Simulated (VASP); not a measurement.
Crystal: InGaAs2.

```xyz
16
Lattice="-5.8449 5.8449 0.0000 -5.8449 0.0000 5.8449 0.0000 5.8449 5.8449" Properties=species:S:1:pos:R:3 pbc="T T T"
In    0.0000    0.0000    0.0000
In   -2.9224    2.9224    0.0000
In   -2.9224    0.0000    2.9224
In   -2.9224    5.8449    2.9224
Ga    0.0000    2.9224    2.9224
Ga   -5.8449    2.9224    2.9224
Ga   -2.9224    2.9224    5.8449
Ga   -5.8449    5.8449    5.8449
As  -10.2285    7.3061    7.3061
As   -7.3061    4.3836    7.3061
As   -7.3061    7.3061    4.3836
As  -10.2285   10.2285   10.2285
As   -4.3836    4.3836    4.3836
As   -7.3061    7.3061   10.2285
As   -7.3061   10.2285    7.3061
As   -4.3836    7.3061    7.3061
```

The cell was built by a generator and needn't be a form met in nature.

* Program: VASP 6.6.1
* Task: relaxation of cell and atoms
* Functional: PBEsol
* Potentials or basis: VASP PAW PBE potentials, release 64 (In_d, Ga_d, As)
* Cutoff: 600 eV
* k mesh: 6 × 6 × 6
* Occupations: gaussian, width 0.03 eV
* Spin: no spin polarisation

At the start: pressure 2.0 GPa; volume 24.96 Å³/atom.

Problem. How do energy, volume and symmetry change on relaxing?

Solution. Over 9 steps the energy falls by 37.3 meV/atom and the volume is 25.43 Å³/atom (+1.9 %); space group Ima2 (No. 46, to 0.05 Å).

Step by step:
| step | energy change (eV) | largest force (eV/Å) | pressure (GPa) | volume (Å³) |
| --- | --- | --- | --- | --- |
| 1 | 0.0000 | 1.3897 | 1.95 | 399.35 |
| 2 | -0.4659 | 0.5102 | -1.26 | 417.20 |
| 3 | -0.4713 | 0.4328 | -1.56 | 419.33 |
| 4 | -0.5916 | 0.1120 | -0.14 | 407.98 |
| 5 | -0.5928 | 0.1122 | 0.05 | 406.70 |
| 6 | -0.5928 | 0.1146 | 0.02 | 406.95 |
| 7 | -0.5954 | 0.0463 | -0.02 | 407.03 |
| 8 | -0.5959 | 0.0346 | -0.03 | 407.09 |
| 9 | -0.5962 | 0.0100 | 0.01 | 406.80 |

Final structure:
```
CELL_PARAMETERS angstrom
-5.88266 5.88266 0.00000
-5.88449 -0.00184 5.87400
0.00184 5.88449 5.87400
ATOMIC_POSITIONS crystal
In 0.99927 0.00073 0.00073
In 0.49927 0.00073 0.00073
In 0.00005 0.49891 0.00098
In 0.50005 0.00098 0.49891
Ga 0.00016 0.99995 0.49972
Ga 0.50016 0.49972 0.99995
Ga 0.99986 0.50014 0.50014
Ga 0.49986 0.50014 0.50014
As 0.88481 0.86525 0.38486
As 0.36508 0.86525 0.38486
As 0.87047 0.37027 0.38880
As 0.88030 0.88013 0.85928
As 0.37047 0.38880 0.37027
As 0.38030 0.85928 0.88013
As 0.86508 0.38486 0.86525
As 0.38481 0.38486 0.86525
```

Caveat: the PAW data sets were made with another functional, which shifts forces and pressure a little.

Timing: the PBEsol cell relaxation behind this (16 atoms in its input) took 1.8 h of wall time on 4 MPI ranks of Intel Xeon Platinum 8488C (Sapphire Rapids). The command was `mpirun -np 4 vasp_std > vasp.out`. The host was shared with other jobs.
